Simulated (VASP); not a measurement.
# TiSe (Pm-3m) in VASP: reference runs

Reference runs on TiSe: the cell as given.

All numbers are computed with VASP 6.6.1; they aren't measurements. Logs are shortened: lines on timing, memory, paths and dates and some standing lists are left out, and cuts for length are marked.

## 1. The crystal as given

The structure is cubic, space group Pm-3m (No. 221). The conventional cell has a = 3.204 Å, b = 3.204 Å, c = 3.204 Å, α = 90.00°, β = 90.00°, γ = 90.00°. Ti (site symmetry m-3m) is surrounded by 8 Se at 2.77 Å. Se (site symmetry m-3m) has 8 Ti at 2.77 Å as nearest neighbours.

The cell was built by a generator and needn't be a form met in nature.

## 2. Single point, PBE

Contents of INCAR:

```
PREC     = Accurate       # precision mode
ENCUT    = 520            # plane-wave cutoff, eV
EDIFF    = 1E-7           # SCF threshold, eV
ISMEAR   = -1             # smearing method
SIGMA    = 0.05           # smearing width, eV
LREAL    = False          # projectors in reciprocal space
LASPH    = True           # aspherical terms in the spheres
NELM     = 60             # most SCF steps
ALGO     = Normal         # electronic algorithm
ISIF     = 2              # what is computed and relaxed
LWAVE    = False          # write WAVECAR
LCHARG   = False          # write CHGCAR
GGA      = PE             # functional
NBANDS   = 16             # bands
```

Contents of KPOINTS:

```
Automatic mesh
0
Gamma
  8 8 8
```

Contents of POSCAR:

```
TiSe
1.0
    3.2035900000      0.0000000000      0.0000000000
    0.0000000000      3.2035900000      0.0000000000
    0.0000000000      0.0000000000      3.2035900000
Ti Se
1 1
Direct
    0.0000000000      0.0000000000      0.0000000000
    0.5000000000      0.5000000000      0.5000000000
```

Potentials or basis: VASP PAW PBE potentials, release 64 (Ti_sv, Se).

Run with:

```bash
cat potpaw_PBE.64/Ti_sv/POTCAR potpaw_PBE.64/Se/POTCAR > POTCAR
mpirun -np 1 vasp_std > vasp.out
```

OUTCAR:

```text
PREC = Accurate
   ENCUT = 520
   EDIFF = 1E-7
   ISMEAR = -1
   LREAL = False
   LASPH = True
   NELM = 60
   ISIF = 2
   GGA = PE

 ion  position               nearest neighbor table
   1  0.000  0.000  0.000-   2 2.77   2 2.77   2 2.77   2 2.77   2 2.77   2 2.77   2 2.77   2 2.77

   2  0.500  0.500  0.500-   1 2.77   1 2.77   1 2.77   1 2.77   1 2.77   1 2.77   1 2.77   1 2.77

  LATTYP: Found a simple cubic cell.
 ALAT       =     3.2035900000

  Lattice vectors:

 A1 = (   3.2035900000,   0.0000000000,   0.0000000000)
 A2 = (   0.0000000000,   3.2035900000,   0.0000000000)
 A3 = (   0.0000000000,   0.0000000000,   3.2035900000)

Analysis of symmetry for initial positions (statically):
=====================================================================
 Subroutine PRICEL returns:
 Original cell was already a primitive cell.

 Routine SETGRP: Setting up the symmetry group for a
 simple cubic supercell.

 Subroutine GETGRP returns: Found 48 space group operations
 (whereof 48 operations were pure point group operations)
 out of a pool of 48 trial point group operations.

The static configuration has the point symmetry O_h .

Analysis of symmetry for dynamics (positions and initial velocities):
=====================================================================
 Subroutine PRICEL returns:
 Original cell was already a primitive cell.

 Routine SETGRP: Setting up the symmetry group for a
 simple cubic supercell.

 Subroutine GETGRP returns: Found 48 space group operations
 (whereof 48 operations were pure point group operations)
 out of a pool of 48 trial point group operations.

The dynamic configuration has the point symmetry O_h .

 Subroutine INISYM returns: Found 48 space group operations
 (whereof 48 operations are pure point group operations),
 and found     1 'primitive' translations

----------------------------------------------------------------------------------------

                                     Primitive cell

  volume of cell :      32.8784

  direct lattice vectors                    reciprocal lattice vectors
     3.203590000  0.000000000  0.000000000     0.312149807  0.000000000  0.000000000
     0.000000000  3.203590000  0.000000000     0.000000000  0.312149807  0.000000000
     0.000000000  0.000000000  3.203590000     0.000000000  0.000000000  0.312149807

  length of vectors
     3.203590000  3.203590000  3.203590000     0.312149807  0.312149807  0.312149807

  position of ions in fractional coordinates (direct lattice)
     0.000000000  0.000000000  0.000000000
     0.500000000  0.500000000  0.500000000

  ion indices of the primitive-cell ions
   primitive index   ion index
                 1           1
                 2           2

----------------------------------------------------------------------------------------

 KPOINTS: Automatic mesh

Automatic generation of k-mesh.
 Grid dimensions read from file:
 generate k-points for:    8    8    8

 Generating k-lattice:

  Cartesian coordinates                     Fractional coordinates (reciprocal lattice)
     0.039018726  0.000000000  0.000000000     0.125000000  0.000000000  0.000000000
     0.000000000  0.039018726  0.000000000     0.000000000  0.125000000  0.000000000
     0.000000000  0.000000000  0.039018726     0.000000000  0.000000000  0.125000000

  Length of vectors
     0.039018726  0.039018726  0.039018726

  Shift w.r.t. Gamma in fractional coordinates (k-lattice)
     0.000000000  0.000000000  0.000000000

 Subroutine IBZKPT returns following result:
 ===========================================

 Found     35 irreducible k-points:

 Following reciprocal coordinates:
            Coordinates               Weight
  0.000000  0.000000  0.000000      1.000000
  0.125000  0.000000  0.000000      6.000000
  0.250000  0.000000  0.000000      6.000000
  0.375000  0.000000  0.000000      6.000000
  0.500000  0.000000  0.000000      3.000000
  0.125000  0.125000  0.000000     12.000000
[... 16 lines left out ...]
  0.375000  0.375000  0.125000     24.000000
  0.500000  0.375000  0.125000     24.000000
 [... further k-points ...]
   k-points           NKPTS =     35   k-points in BZ     NKDIM =     35   number of bands    NBANDS=     16
   number of dos      NEDOS =    301   number of ions     NIONS =      2
   total plane-waves  NPLWV =  13824
   dimension x,y,z NGX =    24 NGY =   24 NGZ =   24
   dimension x,y,z NGXF=    48 NGYF=   48 NGZF=   48
   ions per type =               1   1
   NGX,Y,Z   is equivalent  to a cutoff of  12.45, 12.45, 12.45 a.u.
   NGXF,Y,Z  is equivalent  to a cutoff of  24.91, 24.91, 24.91 a.u.
 SYSTEM =  unknown system
   PREC   = accura    normal or accurate (medium, high low for compatibility)
   ISTART =      0    job   : 0-new  1-cont  2-samecut
   ICHARG =      2    charge: 1-file 2-atom 10-const
   ISPIN  =      1    spin polarized calculation?
   LNONCOLLINEAR =      F non collinear calculations
   LSORBIT =      F    spin-orbit coupling
   LASPH  =      T    aspherical Exc in radial PAW
   ENCUT  =  520.0 eV  38.22 Ry    6.18 a.u.   5.96  5.96  5.96*2*pi/ulx,y,z
   NELM   =     60;   NELMIN=  2; NELMDL= -5     # of ELM steps
   EDIFF  = 0.1E-06   stopping-criterion for ELM
   LREAL  =      F    real-space projection
   EDIFFG = 0.1E-05   stopping-criterion for IOM
   NSW    =      0    number of steps for IOM
   IBRION =     -1    ionic relax: 0-MD 1-quasi-New 2-CG
   NFREE  =      0    steps in history (QN), initial steepest desc. (CG)
   ISIF   =      2    stress and relaxation
   ISYM   =      2    0-nonsym 1-usesym 2-fastsym
   POTIM  = 0.5000    time-step for ionic-motion
   TEBEG  =    0.0;   TEEND  =   0.0 temperature during run
   PSTRESS=    0.0 pullay stress
   NELECT =      18.0000    total number of electrons
   NUPDOWN=      -1.0000    fix difference up-down
   EMIN   =  10.00;   EMAX   =-10.00  energy-range for DOS
   EFERMI =   0.00;   METHOD = LEGACY
   ISMEAR =    -1;   SIGMA  =   0.05  broadening in eV -4-tet -1-fermi 0-gaus
   EFERMI_NEDOS =   21; number of points for ismear=-14 and -15
   IALGO  =     38    algorithm
   IMIX   =      4    mixing-type and parameters
     AMIX     =   0.40;   BMIX     =  1.00
     AMIX_MAG =   1.60;   BMIX_MAG =  1.00
  volume/ion in A,a.u.               =      16.44       110.94
  Fermi-wavevector in a.u.,A,eV,Ry     =   1.339251  2.530818 24.403328  1.793594
  Thomas-Fermi vector in A             =   2.467658
   LORBIT       =      0    0 simple, 1 ext, 2 COOP (PROOUT), +10 PAW based schemes
   GGA     = PE    functional components
   LHFCALC =     F    Hartree Fock is set to
   AEXX    =    0.0000 exact exchange contribution
   IVDW    =     0    specifies the selected vdW correction
   LEPSILON=     F    determine dielectric tensor
   LRPA    =     F    only Hartree local field effects (RPA)
 non-spin polarized calculation
  energy-cutoff  :      520.00
  volume of cell :       32.88
 maximum number of plane-waves:       912
 NGX is ok and might be reduce to    24
   NGX = 11   NGY = 11   NGZ = 11

 number of electron      17.9999992 magnetization

 Free energy of the ion-electron system (eV)
  ---------------------------------------------------
  ext. energy  EPLUGINS =         0.00000000
  ---------------------------------------------------
  free energy    TOTEN  =       -13.03838143 eV

  energy without entropy =      -13.03190867  energy(sigma->0) =      -13.03514505

 E-fermi :   9.1884     XC(G=0): -11.6291

 val. band max:        9.1489691255   @ k =   0.5000   0.5000   0.0000
 cond. band min:       9.1907122156   @ k =   0.2500   0.2500   0.2500
 fundamental gap:      0.0417430901
 Fermi energy:         9.1883552565

 k-point     1 :       0.0000    0.0000    0.0000
  band No.  band energies     occupation
      1     -48.1982      2.00000
      2     -24.4062      2.00000
      3     -24.4062      2.00000
      4     -24.4062      2.00000
      5      -6.7066      2.00000
      6       7.3843      2.00000
[... 8 lines left out ...]
     15      17.3334      0.00000
     16      17.3334      0.00000

 k-point     2 :       0.1250    0.0000    0.0000
  band No.  band energies     occupation
      1     -48.1962      2.00000
      2     -24.4304      2.00000
      3     -24.4039      2.00000
      4     -24.4039      2.00000
      5      -6.5403      2.00000
      6       5.6171      2.00000
[... 8 lines left out ...]
     15      17.0304      0.00000
     16      17.9414      0.00000

 k-point     3 :       0.2500    0.0000    0.0000
  band No.  band energies     occupation
      1     -48.1915      2.00000
      2     -24.4886      2.00000
      3     -24.3982      2.00000
      4     -24.3982      2.00000
      5      -6.0896      2.00000
      6       3.5365      2.00000
[... 8 lines left out ...]
     15      16.2819      0.00000
     16      19.5589      0.00000

 k-point     4 :       0.3750    0.0000    0.0000
  band No.  band energies     occupation
      1     -48.1867      2.00000
      2     -24.5463      2.00000
      3     -24.3927      2.00000
      4     -24.3927      2.00000
      5      -5.5351      2.00000
      6       1.9022      2.00000
[... 8 lines left out ...]
     15      15.5089      0.00000
     16      18.6022      0.00000
[... 324 lines left out ...]
 k-point    22 :       0.5000    0.2500    0.1250
  band No.  band energies     occupation
      1     -48.1763      2.00000
      2     -24.5521      2.00000
      3     -24.4639      2.00000
      4     -24.4054      2.00000
      5      -4.8017      2.00000
      6       2.1848      2.00000
[... 8 lines left out ...]
     15      16.8975      0.00000
     16      17.3905      0.00000

 k-point    23 :       0.3750    0.3750    0.1250
  band No.  band energies     occupation
      1     -48.1736      2.00000
      2     -24.5221      2.00000
      3     -24.5187      2.00000
      4     -24.4024      2.00000
      5      -4.6638      2.00000
      6       3.1790      2.00000
[... 8 lines left out ...]
     15      17.1365      0.00000
     16      18.4380      0.00000

 k-point    24 :       0.5000    0.3750    0.1250
  band No.  band energies     occupation
      1     -48.1717      2.00000
      2     -24.5423      2.00000
      3     -24.5166      2.00000
      4     -24.4002      2.00000
      5      -4.4994      2.00000
      6       2.8396      2.00000
[... 8 lines left out ...]
     15      17.5088      0.00000
     16      17.8179      0.00000

 [... further k-points ...]

------------------------ aborting loop because EDIFF is reached ----------------------------------------

  FORCE on cell =-STRESS in cart. coord.  units (eV):
  Direction    XX          YY          ZZ          XY          YZ          ZX
  --------------------------------------------------------------------------------------
  -------------------------------------------------------------------------------------
  Total        0.0217431      0.0217431      0.0217431      0.0000000      0.0000000      0.0000000
  in kB        1.0595488      1.0595488      1.0595488      0.0000000      0.0000000      0.0000000
  external PRESSURE =       1.0595488 kB  Pullay stress =       0.0000000 kB

 VOLUME and BASIS-vectors are now :
 -----------------------------------------------------------------------------
  energy-cutoff  :      520.00
  volume of cell :       32.88
      direct lattice vectors                 reciprocal lattice vectors
     3.203590000  0.000000000  0.000000000     0.312149807  0.000000000  0.000000000
     0.000000000  3.203590000  0.000000000     0.000000000  0.312149807  0.000000000
     0.000000000  0.000000000  3.203590000     0.000000000  0.000000000  0.312149807

 POSITION                                       TOTAL-FORCE (eV/Angst)
 -----------------------------------------------------------------------------------
      0.00000      0.00000      0.00000         0.000000      0.000000      0.000000
      1.60180      1.60180      1.60180         0.000000      0.000000      0.000000
 -----------------------------------------------------------------------------------
    total drift:                               -0.000000      0.000000      0.000000

  FREE ENERGIE OF THE ION-ELECTRON SYSTEM (eV)
  ---------------------------------------------------
  free  energy   TOTEN  =       -13.0383814338 eV

  energy  without entropy=      -13.0319086703  energy(sigma->0) =      -13.03514505
```

Run time: 10 s. Hardware: 1 thread of AMD EPYC 9R45 (Zen 5), shared host; peak memory 0.12 GiB.

What came out:

* Free energy: -13.0384 eV
* Pressure: 0.1 GPa
* Band gap on the k mesh: none (metal or under the smearing width)
